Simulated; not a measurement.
Ordered cells of (Ga,In)N on the zincblende lattice

Small ordered supercells, each relaxed with r2SCAN in a PAW code; x is the share of In. They stand for particular orderings, not for the random alloy. Simulated, non-magnetic, generated structures, which need not be known phases.

- InGa3N4 (R3m, 8 atoms): the symmetry is R3m (No. 160, trigonal); a = 3.263 Å, c = 32.238 Å in the conventional setting, 12.39 Å³ an atom. Ga has 4 N at 1.92–1.99 Å; Ga has 4 N at 1.94–1.99 Å; Ga has 4 N at 1.94–1.98 Å; In has 4 N at 2.08–2.17 Å; N has 4 Ga at 1.94–1.99 Å; N has 3 Ga at 1.98 Å and 1 In at 2.17 Å; N has 1 Ga at 1.92 Å and 3 In at 2.08 Å.
- InGa3N4 (P-43m, 8 atoms): it is cubic, P-43m (No. 215); conventional cell a = 4.623 Å, 12.35 Å³ an atom. Ga is surrounded by 4 N at 1.97 Å; N is surrounded by 3 Ga at 1.97 Å and 1 In at 2.12 Å; In is surrounded by 4 N at 2.12 Å.
- InGa2N3 (Imm2, 6 atoms): space group Imm2 (No. 44), orthorhombic; conventional cell a = 3.280 Å, b = 9.893 Å, c = 4.676 Å, 12.64 Å³ an atom. Around Ga lie 4 N at 1.94–1.97 Å; around N lie 3 Ga at 1.95–1.97 Å and 1 In at 2.16 Å; around In lie 4 N at 2.13–2.16 Å; around N lie 2 Ga at 1.94 Å and 2 In at 2.13 Å.
- InGaN2 (I-42d, 8 atoms): the symmetry is I-42d (No. 122, tetragonal); conventional cell a = 4.771 Å, c = 9.365 Å, 13.32 Å³ an atom. Around Ga lie 4 N at 1.96 Å; around N lie 2 Ga at 1.96 Å and 2 In at 2.16 Å; around In lie 4 N at 2.16 Å.
- In2GaN3 (Imm2, 6 atoms): the symmetry is Imm2 (No. 44, orthorhombic); a = 3.399 Å, b = 10.252 Å, c = 4.845 Å in the conventional setting, 14.07 Å³ an atom. Ga is surrounded by 4 N at 1.94–2.00 Å; N is surrounded by 2 Ga at 2.00 Å and 2 In at 2.17 Å; In is surrounded by 4 N at 2.15–2.17 Å; N is surrounded by 1 Ga at 1.94 Å and 3 In at 2.15–2.16 Å.
- In3GaN4 (R3m, 8 atoms): space group R3m (No. 160), trigonal; a = 3.446 Å, c = 33.940 Å in the conventional setting, 14.54 Å³ an atom. Ga has 4 N at 1.92–2.07 Å; In has 4 N at 2.14–2.18 Å; In has 4 N at 2.14–2.15 Å; In has 4 N at 2.13–2.15 Å; N has 3 Ga at 2.07 Å and 1 In at 2.18 Å; N has 4 In at 2.14–2.15 Å; N has 1 Ga at 1.92 Å and 3 In at 2.13 Å.
- In3GaN4 (P-43m, 8 atoms): space group P-43m (No. 215), cubic; a = 4.871 Å in the conventional setting, 14.45 Å³ an atom. Ga has 4 N at 1.98 Å; N has 1 Ga at 1.98 Å and 3 In at 2.16 Å; In has 4 N at 2.16 Å.

d is direct, i indirect.
```json
{"cell": "InGa3N4 (R3m, 8 atoms)", "x": "0.250", "volume (Å³/atom)": "12.39", "gap, PBE (eV)": "0.61 d (Γ)", "gap, r2SCAN (eV)": "0.94 d (Γ)", "gap, HSE06 (eV)": "1.71 d (Γ)"}
{"cell": "InGa3N4 (P-43m, 8 atoms)", "x": "0.250", "volume (Å³/atom)": "12.35", "gap, PBE (eV)": "1.01 d (Γ)", "gap, r2SCAN (eV)": "1.37 d (Γ)", "gap, HSE06 (eV)": "2.14 d (Γ)"}
{"cell": "InGa2N3 (Imm2, 6 atoms)", "x": "0.333", "volume (Å³/atom)": "12.64", "gap, PBE (eV)": "0.72 d (Γ)", "gap, r2SCAN (eV)": "1.06 d (Γ)", "gap, HSE06 (eV)": "1.82 d (Γ)"}
{"cell": "InGaN2 (I-42d, 8 atoms)", "x": "0.500", "volume (Å³/atom)": "13.32", "gap, PBE (eV)": "0.45 d (Γ)", "gap, r2SCAN (eV)": "0.77 d (Γ)", "gap, HSE06 (eV)": "1.50 d (Γ)"}
{"cell": "In2GaN3 (Imm2, 6 atoms)", "x": "0.667", "volume (Å³/atom)": "14.07", "gap, PBE (eV)": "0.05 d (Γ)", "gap, r2SCAN (eV)": "0.35 d (Γ)", "gap, HSE06 (eV)": "1.03 d (Γ)"}
{"cell": "In3GaN4 (R3m, 8 atoms)", "x": "0.750", "volume (Å³/atom)": "14.54", "gap, PBE (eV)": "0", "gap, r2SCAN (eV)": "0.13 d (Γ)", "gap, HSE06 (eV)": "0.79 d (Γ)"}
{"cell": "In3GaN4 (P-43m, 8 atoms)", "x": "0.750", "volume (Å³/atom)": "14.45", "gap, PBE (eV)": "0", "gap, r2SCAN (eV)": "0.28 d (Γ)", "gap, HSE06 (eV)": "0.95 d (Γ)"}
```

Problem. Which of the orderings at x = 0.250 has the lowest r2SCAN energy?

Solution. InGa3N4 (P-43m, 8 atoms); above it InGa3N4 (R3m, 8 atoms) by 17 meV an atom.

Problem. Which of the orderings at x = 0.750 has the lowest r2SCAN energy?

Solution. In3GaN4 (P-43m, 8 atoms); above it In3GaN4 (R3m, 8 atoms) by 27 meV an atom.

Spin-orbit coupling is left out, which matters wherever the heavy atoms make up the band edges.

Gaps or overlaps of about a tenth of an eV are at the limit of these meshes: between the points read a gap can be smaller or closed.

The meshes of the hybrids are coarse, so their gaps aren't converged to the digits shown.

Wall-clock times with 6 to 8 atoms in the input: PBE band structure (7 runs), 2.6 to 21 s each on 2 to 4 threads; r2SCAN single point (7 runs), 3.3 to 40 s each on 2 to 4 threads; r2SCAN relaxation (7 runs), 11 s to 2.3 min each on 2 to 4 threads; PBE relaxation (7 runs), 9.2 s to 1.8 min each on 2 to 4 threads; HSE06 single point (7 runs), 36 s to 8 min each on 2 to 4 threads, plus one NVIDIA H100 GPU for 2 of the runs. They ran on 2 to 4 threads of various AMD EPYC, Arm Neoverse and Intel Xeon processors, plus one NVIDIA H100 GPU for 2 of the runs. Launch command of the longest: `dft run input.yaml --threads 4 --pin off --max-ram 6451MiB --backend cpu --events-out ev --progress --plain --runs-dir out`. Each time covers all that its run computed. The hosts were shared, so the times are rough. The program was a development build.
